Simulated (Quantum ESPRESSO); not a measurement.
**NbW: Wannier functions under several settings**

```
Nb W
1.0
     0.00000    2.67934    2.67934
     2.67934    0.00000    2.67934
     2.67934    2.67934    0.00000
Nb W
1 1
Cartesian
  0.0000 0.0000 0.0000
  2.6793 2.6793 2.6793
```

The cell was built by a generator and needn't be a form met in nature.

All runs used Quantum ESPRESSO 7.5; potentials GBRV 1.5 LDA; k mesh 7 × 7 × 7; given cell; no spin polarisation; cutoff 762 eV; occupations fermi-dirac, width 0.05 eV.

```csv
level,start,Wannier mesh,spread a function (Å²),RMS miss of the bands (meV)
LDA,atomic projections with disentanglement,5 × 5 × 5,1.49,7
LDA,"atomic projections with disentanglement, not minimised",5 × 5 × 5,2.86,97
LDA,SCDM with an erfc weight,5 × 5 × 5,?,?
```

**Question.** What stands in the row left open?

**Answer.** Spread a function 2.92 Å²; RMS miss of the bands 49 meV.

Caveats: the Wannier minimisation didn't converge (some runs).

For the row left open. Caveat: the k mesh is coarse.

Timing: 3 timed runs behind this (inputs of 2 atoms) needed 5.1 to 6.1 min of wall time each, on one thread of Intel Xeon Platinum 8375C (Ice Lake). The hosts were shared with other jobs, which can slow a run.
